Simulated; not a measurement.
# Cd4TeSe3: one candidate of a structure search

Aim: relax a trial structure of Cd4TeSe3 and see where it ends.

Method: DFT PBE, scalar-relativistic, plane waves, PAW.

## 1. The structure to begin with

Symmetry: P-43m, No. 215, cubic system. The conventional cell has a = 6.302 Å, b = 6.302 Å, c = 6.302 Å, α = 90.00°, β = 90.00°, γ = 90.00°. Around Cd (site symmetry 3m) lie 3 Se at 2.70 Å and 1 Te at 2.82 Å. Te (site symmetry -43m) is surrounded by 4 Cd at 2.82 Å. Se (site symmetry -42m) is surrounded by 4 Cd at 2.70 Å.

Structure file:

```cif
data_structure
_symmetry_space_group_name_H-M 'P 1'
_symmetry_Int_Tables_number 1
_cell_length_a 6.3023
_cell_length_b 6.3023
_cell_length_c 6.3023
_cell_angle_alpha 90.000
_cell_angle_beta 90.000
_cell_angle_gamma 90.000
_cell_volume 250.32
loop_
_atom_site_label
_atom_site_type_symbol
_atom_site_fract_x
_atom_site_fract_y
_atom_site_fract_z
_atom_site_occupancy
Cd1 Cd 0.74159 0.74159 0.25841 1
Cd2 Cd 0.74159 0.25841 0.74159 1
Cd3 Cd 0.25841 0.74159 0.74159 1
Cd4 Cd 0.25841 0.25841 0.25841 1
Te1 Te 0.00000 0.00000 0.00000 1
Se1 Se 0.00000 0.50000 0.50000 1
Se2 Se 0.50000 0.00000 0.50000 1
Se3 Se 0.50000 0.50000 0.00000 1
```

The start is the relaxed end of an invented cell (made as: elements ordered on the sites of the CdSe type, Se/Te on Se (P-43m, No. 215)), taken up again for a closer look.

## 2. A first look at the guess

input.yaml reads:

```yaml
crystal:
  lattice:
    - [6.3023247, 0.0, 0.0]
    - [0.0, 6.3023247, 0.0]
    - [0.0, 0.0, 6.3023247]
  atoms:
    - { symbol: Cd, position: [0.741592, 0.741592, 0.258408] }
    - { symbol: Cd, position: [0.741592, 0.258408, 0.741592] }
    - { symbol: Cd, position: [0.258408, 0.741592, 0.741592] }
    - { symbol: Cd, position: [0.258408, 0.258408, 0.258408] }
    - { symbol: Te, position: [0.0, 0.0, 0.0] }
    - { symbol: Se, position: [0.0, 0.5, 0.5] }
    - { symbol: Se, position: [0.5, 0.0, 0.5] }
    - { symbol: Se, position: [0.5, 0.5, 0.0] }
basis:
  ecutwfc: 420
kpoints:
  mp_grid: { grid: [4, 4, 4] }
hamiltonian:
  xc: pbe
scf:
  occupations: { method: gaussian, width: 0.1 }
  lower_state_search: "off"
output:
  forces: true
  stress: true
  eigenvalues: true
```

On the command line:

```sh
> dft run input.yaml --threads 4 --pin off --max-ram 8192MiB --backend cpu --events-out ev --progress --plain --runs-dir out
```

Log, shortened:

```text
[...]
SCF converged after 7 iterations
Free energy (F): -56409.639052 eV
[...]
E sigma→0 (E₀):  -56409.639036 eV
Entropy (-TS):   -0.000033 eV (-0.004 meV/atom)
Fermi energy:    6.944241 eV
[...]
--- Forces (eV/Å), atoms counted from 1 ---
  atom   1  Cd     0.00118754     0.00118754    -0.00118754
  atom   2  Cd     0.00118754    -0.00118754     0.00118754
  atom   3  Cd    -0.00118754     0.00118754     0.00118754
  atom   4  Cd    -0.00118754    -0.00118754    -0.00118754
  atom   5  Te    -0.00000000     0.00000000    -0.00000000
  atom   6  Se    -0.00000000     0.00000000    -0.00000000
  atom   7  Se    -0.00000000    -0.00000000     0.00000000
  atom   8  Se    -0.00000000     0.00000000     0.00000000
[...]
--- Stress (GPa, compression-positive) ---
       -0.000726       0.000000      -0.000000
        0.000000      -0.000726      -0.000000
        0.000000      -0.000000      -0.000726
  P = ⅓ Tr σ = -0.0007 GPa (-0.007 kbar)
--- Band table (eV; the first three rows and the last of 10) ---
[...]
```

It took 2.8 s on 4 threads of Intel Xeon 6975P-C (Granite Rapids), shared host; peak memory 0.83 GiB.

From the probe: pressure 0.0 GPa, largest force 0.00 eV/Å, gap on this mesh 0.42 eV. The relaxation goes to the converged mesh at once.

## 3. Final relaxation

Edit input.yaml of step 2 so:

```diff
@@ -17,3 +17,3 @@
 kpoints:
-  mp_grid: { grid: [4, 4, 4] }
+  mp_grid: { grid: [6, 6, 6] }
 hamiltonian:
@@ -21,4 +21,3 @@
 scf:
-  occupations: { method: gaussian, width: 0.1 }
-  lower_state_search: "off"
+  occupations: { method: gaussian, width: 0.02 }
 output:
@@ -27 +26,10 @@
   eigenvalues: true
+  write_density: true
+  write_potential: true
+  elf: true
+  volumetric_format: npy
+relax:
+  adjacent_minimum: "off"
+  f_tol: 0.01
+  max_steps: 80
+  cell: { stress_tol: 0.05 }
```

On the command line:

```sh
> dft run input.yaml --threads 4 --pin off --max-ram 8192MiB --backend cpu --events-out ev --progress --plain --runs-dir out
```

Log, shortened:

```text
Warning: RAYON_NUM_THREADS=4 ignored (pool sized by the plan → 4); use --threads N
[...]
Pseudopotentials: kind: paw
Pseudopotential: Cd, paw, valence charge 20, recommended cutoff 420 eV (normal), Cd.paw
Pseudopotential: Te, paw, valence charge 16, recommended cutoff 420 eV (normal), Te.paw
Pseudopotential: Se, paw, valence charge 16, recommended cutoff 420 eV (normal), Se.paw
Functional definition: PBE
[...]
Crystal: 8 atoms, lattice volume = 250.324 Å³
Basis set: ecut = 420 eV, 4945 PW (Γ), exchange–correlation on 90×90×90 points (8 copies of the dense FFT grid, shifted against one another)
Bands: 87, of which v1, the nominal top of the filled ones, is band 72 counted from 1 (71 counted from 0)
Symmetry: 24 space group operations
Space group: P-43m (ITA 215), of the structure as read, at distance tolerance 6.3e-5 Å
k-points: 20 of 216 (time reversal used)
[...]
--- Stress (GPa, compression-positive) ---
        0.002817       0.000000       0.000000
        0.000000       0.002817      -0.000000
        0.000000      -0.000000       0.002817
  P = ⅓ Tr σ = 0.0028 GPa (0.028 kbar)
--- Band table (eV; the first three rows and the last of 20) ---
[...]
--- Relaxed structure (1 steps of the walk, 1 accepted, 1 SCFs on fresh bases) ---
  F+E_penalty+E_count = -56409.64464958 eV   max|allowed force component| = 2.716e-4 eV/Å   (the final SCF, on the basis selected at the relaxed cell)
  cell:  # Å, volume = 250.3239 Å³
    - [6.3023247, 0.0, 0.0]
    - [0.0, 6.3023247, 0.0]
    - [0.0, 0.0, 6.3023247]
  atoms:
    - { symbol: Cd, position: [0.741592, 0.741592, 0.258408] }
    - { symbol: Cd, position: [0.741592, 0.258408, 0.741592] }
    - { symbol: Cd, position: [0.258408, 0.741592, 0.741592] }
    - { symbol: Cd, position: [0.258408, 0.258408, 0.258408] }
    - { symbol: Te, position: [0.0, 0.0, 0.0] }
    - { symbol: Se, position: [0.0, 0.5, 0.5] }
    - { symbol: Se, position: [0.5, 0.0, 0.5] }
    - { symbol: Se, position: [0.5, 0.5, 0.0] }
```

Wall time 11 s (4 threads of Intel Xeon 6975P-C (Granite Rapids), shared host); peak memory 0.98 GiB.

Relaxation path:

| step | E - E(step 1) (eV/cell) | largest force component (eV/Å) | pressure (GPa) | volume (Å³) |
| --- | --- | --- | --- | --- |
| 1 | 0.0000 | 0.0003 | 0.00 | 250.32 |
| 2 | 0.0000 | 0.0003 | 0.00 | 250.32 |

Step 1 is the start. Step 2 repeats the geometry before it on a plane-wave basis chosen anew for that cell, so its energy need not be comparable with the rows above.

|  | before | after | change |
| --- | --- | --- | --- |
| a (Å) | 6.302 | 6.302 | 0.0 % |
| b (Å) | 6.302 | 6.302 | 0.0 % |
| c (Å) | 6.302 | 6.302 | 0.0 % |
| volume (Å³/atom) | 31.29 | 31.29 | 0.0 % |
| shortest distance (Å) | 2.700 | 2.700 | 0.0 % |
| space group (0.01 Å) | P-43m | P-43m | same |

The run keeps the 24 symmetry operations of the start, so it could not have lowered the symmetry.

Density in a lattice plane of the grid's cell (edges 6.30 and 6.30 Å, at 0.000 of the third edge), which holds Te and Se.

Ten even steps from ' ' (0.00 e/Å³) to '@' (45.31 e/Å³):
```
::..                                          ..
                                                
                                                
                                                
                                                
                                                
                                                
                                                
                      ::==::                    
                    ..++@@++..                  
                      ::==::                    
                                                
                                                
                                                
                                                
                                                
                                                
                                                
::..                                          ..
--::..                                      ..::
```
Columns run along the first of these edges and rows up along the second, over one cell in 24 and 20 even steps from the bottom left corner. Atoms in the plane (fractional): Te at (0.00, 0.00), Se at (0.50, 0.50).

ELF in the same plane.

Ten even steps from ' ' (0.00) to '@' (0.79):
```
    --++##%%**--..              ..--**%%##++--  
--==++**%%##++::..              ..::++##%%**++==
****##%%%%**--....              ....--**%%%%##**
%%%%%%##++--::..........::..........::--++##%%%%
####**==::........::==++++++==::........::==**##
----::::......::--**##%%%%%%##**--::......::::--
....      ..::==**%%@@@@@@@@@@%%**==::..      ..
          ..--**%%@@@@@@%%@@@@@@%%**--..        
          ::++%%@@@@%%++--++%%@@@@%%++::        
          ::++%%@@@@##--..--##@@@@%%++::        
          ::++%%@@@@%%++--++%%@@@@%%++::        
          ..--**%%@@@@@@%%@@@@@@%%**--..        
....      ..::==**%%@@@@@@@@@@%%**==::..      ..
----::::......::--**##%%%%%%##**--::......::::--
####**==::........::==++++++==::........::==**##
%%%%%%##++--::..........::..........::--++##%%%%
****##%%%%**--....              ....--**%%%%##**
--==++**%%##++::..              ..::++##%%**++==
    --++##%%**--..              ..--**%%##++--  
==  ..++**%%##==..              ..==##%%**++..  
```
Columns run along the first of these edges and rows up along the second, over one cell in 24 and 20 even steps from the bottom left corner. Atoms in the plane (fractional): Te at (0.00, 0.00), Se at (0.50, 0.50).

Both are smooth fields of the valence electrons: close to the nuclei they are not physical.

Outside the cores ELF peaks at 0.82 in the shell around Se, 0.9 Å from Se; 0.68 beside Te, off the lines to its neighbours, 1.3 Å from Te.

## 4. Changed: pseudopotentials.kind nc, pseudopotentials.accuracy standard, eigensolver.kind davidson

Edit input.yaml of step 3 so:

```diff
@@ -20,16 +20,9 @@
   xc: pbe
+  pseudopotentials: { kind: nc, accuracy: standard }
 scf:
   occupations: { method: gaussian, width: 0.02 }
+  eigensolver: { kind: davidson }
 output:
   forces: true
+  eigenvalues: true
   stress: true
-  eigenvalues: true
-  write_density: true
-  write_potential: true
-  elf: true
-  volumetric_format: npy
-relax:
-  adjacent_minimum: "off"
-  f_tol: 0.01
-  max_steps: 80
-  cell: { stress_tol: 0.05 }
```

On the command line:

```sh
> dft run input.yaml --threads 4 --pin off --max-ram 8192MiB --backend cpu --events-out ev --progress --plain --runs-dir out
```

Log, shortened:

```text
Warning: basis.ecutwfc = 420 eV is below the records' recommended 1387.780699 eV, and the density's cutoff is lower with it unless basis.ecutrho_ratio is high enough to keep the records' density cutoff: compare with a run at a higher cutoff
Warning: RAYON_NUM_THREADS=4 ignored (pool sized by the plan → 4); use --threads N
[...]
Pseudopotentials: kind: nc
Pseudopotential: Cd, nc, valence charge 20, recommended cutoff 1387.780699 eV (normal), Cd.nc.paw (PseudoDojo's, or run here from an input of PseudoDojo's; its table is named by hamiltonian.pseudopotentials.accuracy)
Pseudopotential: Te, nc, valence charge 16, recommended cutoff 1120 eV (normal), Te.nc.paw (PseudoDojo's, or run here from an input of PseudoDojo's; its table is named by hamiltonian.pseudopotentials.accuracy)
Pseudopotential: Se, nc, valence charge 16, recommended cutoff 1170.089609 eV (normal), Se.nc.paw (PseudoDojo's, or run here from an input of PseudoDojo's; its table is named by hamiltonian.pseudopotentials.accuracy)
[... 1 set-up line as earlier in the session ...]
[...]
SCF iter   9: F=-30943.577760 eV  HF=-30943.577760 eV  |F-HF|=1.25e-8  |Δ(HF+E_count)|=   2.44e-7  Δρ=5.64e-6  dr2=4.02e-8  ethr=6.91e-10  ⟨swp⟩=3.4  Hψ=3562  notcnv=0  defer=4
[...]
SCF converged after 9 iterations
Free energy (F): -30943.577760 eV
[...]
E sigma→0 (E₀):  -30943.577760 eV
Fermi energy:    7.209890 eV
[...]
--- Forces (eV/Å), atoms counted from 1 ---
  atom   1  Cd    -0.09338076    -0.09338076     0.09338076
  atom   2  Cd    -0.09338076     0.09338076    -0.09338076
  atom   3  Cd     0.09338076    -0.09338076    -0.09338076
  atom   4  Cd     0.09338076     0.09338076     0.09338076
  atom   5  Te    -0.00000000     0.00000000     0.00000000
  atom   6  Se     0.00000000     0.00000000     0.00000000
  atom   7  Se    -0.00000000     0.00000000     0.00000000
  atom   8  Se    -0.00000000    -0.00000000     0.00000000
[...]
--- Stress (GPa, compression-positive) ---
       -3.796277       0.000000       0.000000
        0.000000      -3.796277      -0.000000
        0.000000      -0.000000      -3.796277
  P = ⅓ Tr σ = -3.7963 GPa (-37.963 kbar)
--- Band table (eV; the first three rows and the last of 20) ---
[...]
```

It took 6.6 s on 4 threads of Intel Xeon 6975P-C (Granite Rapids), shared host; peak memory 0.86 GiB.

```
    run     ending   energy change  pressure (GPa)  gap (eV)  force (eV/Å)  cycles   time
 step 3  converged               -             0.0      0.43          0.00       -   11 s
variant  converged  not comparable            -3.8      0.59          0.16       9  6.6 s
```

A change of potentials puts the total energy on another scale; the pressure goes from 0.0 to -3.8 GPa, the gap on the mesh goes from 0.43 to 0.59 eV and the largest force goes from 0.00 to 0.16 eV/Å. The cutoff is far under what these potentials recommend, so these values carry a basis error that can be large.

## 5. What came out

```
                              quantity                                                                      value
symmetry at the end (tolerance 0.02 Å)                                                space group P-43m (No. 215)
                     conventional cell  a = 6.302 Å, b = 6.302 Å, c = 6.302 Å, α = 90.00°, β = 90.00°, γ = 90.00°
                                volume                                                              31.29 Å³/atom
              energy over the elements                                                              -0.58 eV/atom
                       gap on the mesh                                                                    0.43 eV
```

What this shows: The space group P-43m (No. 215) is kept, at nearly the size of the first guess. A negative formation energy is needed for stability but isn't enough; other structures and compounds were not set against it here. No finished test with a distortion of lower symmetry is shown, so the end may be a saddle point. Spin-orbit coupling is left out, which matters for the bands of Te.
